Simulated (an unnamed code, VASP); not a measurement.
**BeS in two plane-wave programs**

Aim: how closely do two programs agree when they are given the same cell, functional and k mesh? The cell is taken from a series of runs on this material, whose earlier steps may have relaxed, scaled, displaced or heated it; both programs get it as it stands.

Main program and level: unnamed code; plane waves, with VASP 6.6.1 beside it; HSE06.

## Step 1: The starting structure

The cell holds 4 atoms: 2 Be and 2 S. Cell: a = 3.428 Å, b = 3.428 Å, c = 29.600 Å, α = 90.0°, β = 90.0°, γ = 120.0°. Vacuum lies along c.

Coordinates:

```xyz
4
Lattice="3.4280 0.0000 0.0000 -1.7140 2.9687 0.0000 0.0000 0.0000 29.6000" Properties=species:S:1:pos:R:3
Be    0.0000    1.9791   13.3158
Be    1.7140    0.9896   16.1696
S     1.7140    0.9896   13.2035
S     0.0000    0.0000   16.3965
```

## Step 2: VASP: single point, HSE06

A single point takes one fixed geometry, so differences don't come from the geometry; what else differs is listed under the comparison.

Lines of VASP's logs that name or quote its potential files are left out.

The run reads the wave functions of an earlier VASP run, which isn't shown here.

INCAR

```
SYSTEM = BeS
PREC = Accurate
ENCUT = 400
EDIFF = 1E-06
NELM = 100
ISMEAR = 0
SIGMA = 0.01
LREAL = .FALSE.
ALGO = Normal
LHFCALC = .TRUE.
AEXX = 0.25
GGA = PE
HFSCREEN = 0.208
LASPH = .TRUE.
NBANDS = 14
PRECFOCK = Fast
LORBIT = 11
LWAVE = .FALSE.
LCHARG = .FALSE.
KPAR = 4
NCORE = 2
ISIF = 2
LDIPOL = .TRUE.
IDIPOL = 3
DIPOL = 0.5 0.5 0.499
LVHAR = .TRUE.
```

POSCAR

```
BeS
1.0
    3.4279533215      0.0000000000      0.0000000000
   -1.7139766608      2.9686946594      0.0000000000
    0.0000000000      0.0000000000     29.6000000000
Be S
2 2
Direct
    0.3333333333      0.6666666667      0.4498590518
    0.6666666667      0.3333333333      0.5462707596
    0.6666666667      0.3333333333      0.4460647777
    0.0000000000      0.0000000000      0.5539352223
```

KPOINTS

```
Automatic mesh
0
Gamma
6 6 1
0 0 0
```

PAW data sets: Be and S (PBE family, release 64).

On the command line:

```bash
mpirun -np 8 vasp_std
```

Numbers of over 12 decimals in the logs are rounded to 6 here.

The log of the run:

```text
[banner, memory and clock lines left out]
running    8 mpi-ranks, on    1 nodes
 distrk:  each k-point on    2 cores,    4 groups
 distr:  one band on    2 cores,    1 groups

 POSCAR found type information on POSCAR BeS
 POSCAR found :  2 types and       4 ions
 LDA part: xc-table for (Slater+PW92), standard interpolation
 found WAVECAR, reading the header
 POSCAR, INCAR and KPOINTS ok, starting setup
 FFT: planning ... GRIDC
 FFT: planning ... GRID_SOFT
 FFT: planning ... GRID
 reading WAVECAR
 the WAVECAR file was read successfully
 initial charge from wavefunction
 entering main loop
       N       E                     dE             d eps       ncg     rms          rms(c)
DAV:   1    -0.218200464933E+02   -0.21820E+02   -0.25776E-01   262   0.440E+00    0.150E+00
DAV:   2    -0.218231092874E+02   -0.30628E-02   -0.13501E-02   262   0.655E-01    0.109E+00
DAV:   3    -0.218224661222E+02    0.64317E-03   -0.61071E-04   268   0.169E-01    0.666E-01
DAV:   4    -0.218222311037E+02    0.23502E-03   -0.24692E-04   268   0.101E-01    0.392E-01
DAV:   5    -0.218221457274E+02    0.85376E-04   -0.57297E-05   278   0.534E-02    0.221E-01
DAV:   6    -0.218221027300E+02    0.42997E-04   -0.10196E-05   262   0.270E-02    0.123E-01
DAV:   7    -0.218220789238E+02    0.23806E-04   -0.46471E-06   278   0.188E-02    0.646E-02
DAV:   8    -0.218220652032E+02    0.13721E-04   -0.19696E-06   248   0.134E-02    0.341E-02
DAV:   9    -0.218220572076E+02    0.79956E-05   -0.11661E-06   232   0.105E-02    0.177E-02
DAV:  10    -0.218220527186E+02    0.44890E-05   -0.76227E-07   210   0.851E-03    0.940E-03
DAV:  11    -0.218220503152E+02    0.24034E-05   -0.58357E-07   216   0.704E-03    0.526E-03
DAV:  12    -0.218220493224E+02    0.99277E-06   -0.43279E-07   198   0.585E-03
   1 F= -.21822049E+02 E0= -.21822049E+02  d E =-.163335E-18
```

From OUTCAR (step 2):

```text
ion  position               nearest neighbor table
   1  0.333  0.667  0.450-   3 1.98   3 1.98   3 1.98
   2  0.667  0.333  0.546-   4 1.99   4 1.99   4 1.99
   3  0.667  0.333  0.446-   1 1.98   1 1.98   1 1.98
   4  0.000  0.000  0.554-   2 1.99   2 1.99   2 1.99

  LATTYP: Found a hexagonal cell.
 ALAT       =     3.4279533215
 C/A-ratio  =     8.6348900419

 Subroutine GETGRP returns: Found  6 space group operations
 (whereof  6 operations were pure point group operations)

The static configuration has the point symmetry C_3v.

 Found      7 irreducible k-points:

   k-points           NKPTS =      7   k-points in BZ     NKDIM =     36   number of bands    NBANDS=     14

   dimension x,y,z NGX =    24 NGY =   24 NGZ =  196
   dimension x,y,z NGXF=    48 NGYF=   48 NGZF=  392

   ENCUT  =  400.0 eV  29.40 Ry    5.42 a.u.   5.59  5.59 48.27*2*pi/ulx,y,z

   NELECT =      16.0000    total number of electrons

 k-points in reciprocal lattice and weights: Automatic mesh
   0.00000000  0.00000000  0.00000000       0.028
   0.16666667  0.00000000  0.00000000       0.167
   0.33333333 -0.00000000  0.00000000       0.167
   0.50000000 -0.00000000  0.00000000       0.083
   0.16666667  0.16666667  0.00000000       0.167
   0.33333333  0.16666667  0.00000000       0.333
   0.33333333  0.33333333  0.00000000       0.056

  exchange ACFDT corr.  =         0.00000000  see jH, gK, PRB 81, 115126

 dipolmoment           0.000000      0.000000      0.069610 electrons x Angstroem

 average (electrostatic) potential at core
       1 -41.6673       2 -40.7979       3 -91.3107       4 -90.3923

 E-fermi :  -5.1204

 k-point     1 :       0.0000    0.0000    0.0000
  band No.  band energies     occupation
    ...
      4      -6.4535      2.00000
      5      -6.4535      2.00000
      6      -6.4319      2.00000
      7      -5.4770      2.00000
      8      -5.4770      2.00000
      9       0.6318      0.00000
     10       1.5498      0.00000
     11       1.8136      0.00000
     12       2.0177      0.00000
     13       2.0177      0.00000
    ...

 k-point     2 :       0.1667    0.0000    0.0000
  band No.  band energies     occupation
    ...
      4      -7.8192      2.00000
      5      -6.9514      2.00000
      6      -6.8409      2.00000
      7      -6.0754      2.00000
      8      -5.9581      2.00000
      9       1.0835      0.00000
     10       1.5541      0.00000
     11       1.9659      0.00000
     12       2.1462      0.00000
     13       2.5253      0.00000
    ...

 k-point     3 :       0.3333   -0.0000    0.0000
  band No.  band energies     occupation
    ...
      4      -9.0965      2.00000
      5      -7.7252      2.00000
      6      -7.4466      2.00000
      7      -6.7158      2.00000
      8      -5.5049      2.00000
      9       0.4613      0.00000
     10       0.9132      0.00000
     11       1.8737      0.00000
     12       2.1995      0.00000
     13       3.1293      0.00000
    ...

  Total        0.6251796      0.6251796      0.5602288     -0.0000000      0.0000000     -0.0000000
  in kB        3.3252420      3.3252420      2.9797778     -0.0000000      0.0000000     -0.0000000
  external PRESSURE =       3.2100873 kB  Pullay stress =       0.0000000 kB

  energy-cutoff  :      400.00
  volume of cell :      301.23
      direct lattice vectors                 reciprocal lattice vectors
     3.427953321  0.000000000  0.000000000     0.291719258  0.168424192  0.000000000
    -1.713976661  2.968694659  0.000000000     0.000000000  0.336848384  0.000000000
     0.000000000  0.000000000 29.600000000     0.000000000  0.000000000  0.033783784

 POSITION                                       TOTAL-FORCE (eV/Angst)
 -----------------------------------------------------------------------------------
     -0.00000      1.97913     13.31583        -0.000000      0.000000     -0.102508
      1.71398      0.98956     16.16961         0.000000      0.000000      0.135382
      1.71398      0.98956     13.20352         0.000000     -0.000000     -0.089945
      0.00000      0.00000     16.39648        -0.000000      0.000000      0.057070
 -----------------------------------------------------------------------------------
    total drift:                                0.000000     -0.000001     -0.001783

  FREE ENERGIE OF THE ION-ELECTRON SYSTEM (eV)
  ---------------------------------------------------
  free  energy   TOTEN  =       -21.8220493224 eV

  energy  without entropy=      -21.8220493224  energy(sigma->0) =      -21.82204932

 vacuum level on the upper side and lower side of the slab         2.584         1.347

 total charge
# of ion       s       p       d       tot
------------------------------------------
    1        0.422   0.670   0.000   1.092
    2        0.417   0.665   0.000   1.082
    3        1.298   2.574   0.000   3.872
    4        1.298   2.568   0.000   3.866
--------------------------------------------------
tot          3.435   6.478   0.000   9.913

[... 3 further parts left out ...]
```

The k-mesh is coarse for exact exchange; levels may shift by about 0.1 eV on a finer one.

## Step 3: unnamed code: single point, HSE06

The unnamed code runs on its default PAW (the set named soft_2) files.

The same cell, functional and mesh now go to the unnamed code, which takes its cutoff from its data sets.

input.yaml

```yaml
crystal:
  lattice:
    - [3.4279533215, 0.0, 0.0]
    - [-1.7139766608, 2.9686946594, 0.0]
    - [0.0, 0.0, 29.6]
  atoms:
    - { symbol: Be, position: [0.3333333333, 0.6666666667, 0.4498590518] }
    - { symbol: S, position: [0.6666666667, 0.3333333333, 0.4460647777] }
    - { symbol: Be, position: [0.6666666667, 0.3333333333, 0.5462707596] }
    - { symbol: S, position: [0.0, 0.0, 0.5539352223] }
  periodic: [true, true, false]
kpoints:
  mp_grid: { grid: [6, 6, 1] }
  band_path:
    path: [[0.0, 0.0, 0.0], [0.5, 0.0, 0.0], [0.3333333333, 0.3333333333, 0.0]]
    npoints: 1
hamiltonian:
  xc: hse06
scf:
  occupations: { method: fixed }
  n_extra_bands: 5
output:
  eigenvalues: true
```

On the command line:

```bash
dft run input.yaml --threads 4 --pin off --max-ram 17510MiB --backend cpu --events-out ev --progress --plain --runs-dir out
```

The log of the run:

```text
scf.n_extra_bands = 5 over 8 filled bands (N_el = 16.0): the run solves 13 bands
Engine: dft, aarch64-unknown-linux-gnu
Pseudopotentials: kind: paw
Pseudopotential: Be, paw, valence charge 2, recommended cutoff 420 eV (normal), Be.paw
Pseudopotential: S, paw, valence charge 6, recommended cutoff 420 eV (normal), S.paw
Functional definition: HSE06
  parameter a = 0.25
  parameter omega = 0.11/bohr
  exchange = pbe_x - a*pbe_x_sr(omega) + a*exact_x_sr(omega)
  correlation = pbe_c
davidson cushion auto → on  (no smearing: the cushion is to keep the highest requested band from converging to the state above it; pin scf.eigensolver.cushion to override)
Crystal: 4 atoms, lattice volume = 301.226 Å³
Basis set: ecut = 420 eV, 5847 PW (Γ)
Bands: 13, of which v1, the nominal top of the filled ones, is band 8 counted from 1 (7 counted from 0)
Symmetry: 6 space group operations
Space group: P3m1 (ITA 156), of the structure as read, at distance tolerance 6.7e-5 Å
k-points: 7 of 36 (time reversal used)
Non-local potential: Be, projectors of the file, l = 0: 2, l = 1: 2, l = 2: 1
Non-local potential: S, projectors of the file, l = 0: 2, l = 1: 2, l = 2: 2
PAW form: soft (Blöchl's): semilocal exchange-correlation on the pseudo side does not see the compensation charge
PAW frozen core: Be, regenerated for the run's functional, and the local potential with it (the file was generated under x = pbe(κ = 0.804, μ = 0.219515), c = pbe(β = 0.066725))
PAW frozen core: S, regenerated for the run's functional, and the local potential with it (the file was generated under x = pbe(κ = 0.804, μ = 0.219515), c = pbe(β = 0.066725))
PAW one-centre angular grid: Be, 110 points (default); XC on 64 Gauss nodes
PAW one-centre angular grid: S, 110 points (default); XC on 64 Gauss nodes
Initial density: superposition of atomic densities (neutral atoms: chi_scale 0, normalization atom), corrected by the library's trained network
Initial wavefunctions: pseudopotential atomic-orbital guess
Functional: x = pbe(κ = 0.804, μ = 0.219515), c = pbe(β = 0.066725), warm-up for x = pbe(κ = 0.804, μ = 0.219515) + 0.25 (exact − pbe) at short range (hse, ω = 0.207870 Å⁻¹), c = pbe(β = 0.066725); HSE06 as pw.x's `hse` composes it (authors' and Libxc's form: `xc: wpbeh`)
SCF iter   1: F=—  HF=-1993.021026 eV  |F-HF|=—  |Δ(HF+E_count)|=         —  Δρ=1.02e-3  dr2=1.20e-2  ethr=1.77e-3  ⟨swp⟩=15.3  Hψ=710  notcnv=0
preconditioner: auto → none  [insulator: Δε(μ)=3.516 eV  Ē_g=10.789 eV  n_scr=14 (ndim 8)  ℏωp=8.6 eV  f_vac=0.745]
SCF iter   2: F=—  HF=-1993.019196 eV  |F-HF|=—  |Δ(HF+E_count)|=   1.83e-3  Δρ=5.68e-4  dr2=5.00e-3  ethr=7.47e-5  ⟨swp⟩=5.4  Hψ=328  notcnv=1  defer=8
SCF iter   3: F=—  HF=-1993.018923 eV  |F-HF|=—  |Δ(HF+E_count)|=   2.73e-4  Δρ=2.89e-4  dr2=1.95e-3  ethr=3.12e-5  ⟨swp⟩=5.0  Hψ=295  notcnv=0  defer=6
SCF iter   4: F=-1993.018962 eV  HF=-1993.018899 eV  |F-HF|=6.29e-5  |Δ(HF+E_count)|=   2.37e-5  Δρ=1.34e-4  dr2=2.78e-4  ethr=1.22e-5  ⟨swp⟩=4.3  Hψ=254  notcnv=0  defer=12
SCF 1 stopped early in 4 iterations: F = -1993.018962 eV  dr2 = 2.78e-4
  greatest PAW one-centre occupation: 0.851 electrons in one spin orbital (limit 2), on the S atom at site 1 (counted from 0), in its partial waves of l = 0
Initial density: handed on by an earlier stage of this run
Initial wavefunctions: those handed on with the density
Functional: x = pbe(κ = 0.804, μ = 0.219515) + 0.25 (exact − pbe) at short range (hse, ω = 0.207870 Å⁻¹), c = pbe(β = 0.066725); HSE06 as pw.x's `hse` composes it (authors' and Libxc's form: `xc: wpbeh`)
Exchange kernel: α = 0.2500, screened, ω = 0.2079 Å⁻¹, Wigner–Seitz truncation, v(0) = 1045.8138 eV·Å³, q-mesh 6×6×1, nearest image of the exchange supercell L = 20.57 Å, pair-density grid 15×15×108, without the augmentation charges, whose exchange is taken in its separable form by FFT convolution over the k-point mesh (sized by the pseudopotential files, 20×20×200 at the most)
Frozen-core exchange: fock
SCF iter   1: F=—  HF=-1994.591064 eV  |F-HF|=—  |Δ(HF+E_count)|=         —  Δρ=1.49e-3  dr2=6.50e-3  ethr=1.74e-5  ⟨swp⟩=11.7  Hψ=520  notcnv=0
preconditioner: auto → none  [insulator: Δε(μ)=4.664 eV  Ē_g=12.397 eV  n_scr=14 (ndim 8)  ℏωp=8.6 eV  f_vac=0.741]
SCF iter   2: F=—  HF=-1994.589147 eV  |F-HF|=—  |Δ(HF+E_count)|=   1.92e-3  Δρ=6.79e-4  dr2=1.39e-3  ethr=1.74e-5  ⟨swp⟩=3.9  Hψ=289  notcnv=0
SCF iter   3: F=—  HF=-1994.592554 eV  |F-HF|=—  |Δ(HF+E_count)|=   3.41e-3  Δρ=3.63e-4  dr2=6.70e-4  ethr=6.61e-6  ⟨swp⟩=4.7  Hψ=325  notcnv=0  defer=2
iter 4 solved again at ethr=1.89e-7 eV; its pass at ethr=4.10e-6 eV (dr2=3.03e-5 eV) is discarded
SCF iter   4: F=—  HF=-1994.592389 eV  |F-HF|=—  |Δ(HF+E_count)|=   1.64e-4  Δρ=5.14e-5  dr2=3.72e-5  ethr=1.89e-7  ⟨swp⟩=4.4  Hψ=555  notcnv=0  defer=1
SCF iter   5: F=—  HF=-1994.592441 eV  |F-HF|=—  |Δ(HF+E_count)|=   5.16e-5  Δρ=5.10e-5  dr2=1.72e-5  ethr=1.89e-7  ⟨swp⟩=5.7  Hψ=335  notcnv=0  defer=3
SCF iter   6: F=-1994.592437 eV  HF=-1994.592438 eV  |F-HF|=1.27e-6  |Δ(HF+E_count)|=   3.20e-6  Δρ=1.17e-5  dr2=2.59e-6  ethr=1.03e-7  ⟨swp⟩=4.4  Hψ=272  notcnv=0  defer=2
SCF 2 stopped early in 6 iterations: F = -1994.592437 eV  dr2 = 2.59e-6
  greatest PAW one-centre occupation: 0.857 electrons in one spin orbital (limit 2), on the S atom at site 1 (counted from 0), in its partial waves of l = 0
hybrid outer 1: dexx = +4.000e-3 eV, tail = 6.79e-6 eV
Exchange kernel: α = 0.2500, screened, ω = 0.2079 Å⁻¹, Wigner–Seitz truncation, v(0) = 1045.8138 eV·Å³, q-mesh 6×6×1, nearest image of the exchange supercell L = 20.57 Å, pair-density grid 15×15×108, without the augmentation charges, whose exchange is taken in its separable form by FFT convolution over the k-point mesh (sized by the pseudopotential files, 20×20×200 at the most)
Frozen-core exchange: fock
SCF iter   1: F=—  HF=-1994.592422 eV  |F-HF|=—  |Δ(HF+E_count)|=         —  Δρ=1.07e-5  dr2=1.01e-6  ethr=2.12e-7  ⟨swp⟩=5.6  Hψ=257  notcnv=0
preconditioner: auto → none  [insulator: Δε(μ)=4.662 eV  Ē_g=12.384 eV  n_scr=14 (ndim 8)  ℏωp=8.6 eV  f_vac=0.741]
iter 2 solved again at ethr=2.33e-10 eV; its pass at ethr=5.77e-9 eV (dr2=3.73e-8 eV) is discarded
SCF iter   2: F=-1994.592421 eV  HF=-1994.592421 eV  |F-HF|=1.11e-8  |Δ(HF+E_count)|=   1.72e-7  Δρ=4.30e-6  dr2=5.15e-8  ethr=2.33e-10  ⟨swp⟩=4.4  Hψ=586  notcnv=0  defer=8
SCF 3 converged in 2 iterations: F = -1994.592421 eV  dr2 = 5.15e-8
hybrid outer 2: dexx = +9.500e-8 eV, tail = 1.05e-7 eV, Δε = 3.61e-3 eV (about 5.50e-4 eV left of the loop's levels)
NSCF: frozen V_eff on 3 k-points
hybrid SCF converged: 2 outer / 8 inner (+4 warm-up), last move |dexx| = 9.50e-8 eV, tail = 1.05e-7 eV
Stability not checked: this state was not tested for a lower state beside it, because the functional holds exact exchange (a hybrid, or Hartree-Fock), whose exchange loop this test does not read (fock_operator; see scf.lower_state_search)
Free energy (F): -1994.592422 eV
Frozen-core exchange: fock
Harris-Foulkes:  -1994.592422 eV  (|F-HF|=1.11e-8)
Internal energy: -1994.592422 eV  (E = F + TS)
E sigma→0 (E₀):  -1994.592422 eV
Fermi energy:    -7.146004 eV
--- Per-component energies (eV) ---
  E_band       = -196.820182
  E_kinetic    = 254.879155
  E_local      = -12821.517804  (includes V_loc(G=0)·N_el)
  E_nonlocal   = 65.813083
  E_hartree    = 6275.685147
  E_xc         = -188.428571
  E_vxc        = -174.393196  (∫ρ·V_xc dr)
  E_exx        = -28.374770  (= α·E_x^exact, valence–valence)
  E_paw        = -1338.180662  (= ΣΔE_a)
  E_vpaw       = -16.226012  (= ΣTr[D̂ρ^β])
  E_aug_tail   = 0.000002  (compensation charges beyond the density's cutoff)
  E_ewald      = 5785.735830
  E_core_change = -0.203831  (= ΣΔE_core)
  E_smearing   = -0.000000  (= −TS)
  E_closure    = -0.000000  (closes the sum)
  Σ components = -1994.592422   (vs F -1994.592422, Δ=4.55e-13)
--- Band table (eV; the first three rows and the last of 7) ---
  k-point 0: bands = [... 4 lower, -8.4232, -8.3968, -7.4636, -7.4636, -1.3660, -0.3524, 0.0577, 0.0577, ... 1 higher]
  k-point 1: bands = [... 4 lower, -8.9202, -8.8247, -8.0395, -7.9435, -0.9069, -0.4257, 0.0071, 0.4487, ... 1 higher]
  k-point 2: bands = [... 4 lower, -9.6936, -9.4056, -8.7006, -7.4677, -1.4995, -1.0452, -0.0987, 0.2288, ... 1 higher]
  k-point 6: bands = [... 4 lower, -11.1675, -11.0998, -8.0622, -7.1460, -2.3046, -0.9736, 1.5816, 2.3183, ... 1 higher]
  the weakly bound empty levels are not read free of the cell's end (exact_exchange)
```

Elapsed: 33 s, on 4 threads of Arm Neoverse V1, shared host; peak memory 1.3 GiB.

## Step 4: Side by side

Known differences besides the potentials themselves: exact exchange at q = 0 is treated differently, which shows on coarse meshes; VASP keeps PBE cores, the unnamed code makes them for the functional; fixed occupations in the unnamed code, narrow Gaussian smearing in VASP; the unnamed code cuts the interaction across the vacuum, VASP repeats the sheet with a dipole correction (LDIPOL); the cutoff is 420 eV in the unnamed code and 400 eV in VASP; VASP takes a coarser grid for exact exchange (PRECFOCK = Fast). Total energies have different zeros and are not compared.

The two programs side by side:

```csv
quantity,unnamed code,VASP,difference
gap on the k mesh (eV),4.661,4.655,+0.006
```

A gap on the mesh is an upper bound, since the band edges may lie between its points. Where the cell holds vacuum, a pressure given here is an average over it and none of the material.

## Step 5: What came out

```yaml
difference_in_gap_on_the_k_mesh_single_point_hse06: 0.0058 eV
```

**Reading.** The difference in gap on the k mesh is 0.0058 eV (single point, HSE06), within the 0.08 eV picked in this series as the mark of a large difference. How closely two codes agree says nothing of how well the functional describes the real material.

[Lines on the potential files, build, host, timing and source positions are cut from VASP's logs without a mark.]

[Logs are printed without paths, hosts, clocks, repeated set-up lines and the standing remarks that a program may print on its own settings, such as how far it seeks lower states.]

[Hosts, paths, dates, database ids (printed as entryN), source tags and the programs' standing remarks are cut or masked in the printed files.]

[VASP runs that did not converge can be left out without a line of their own.]
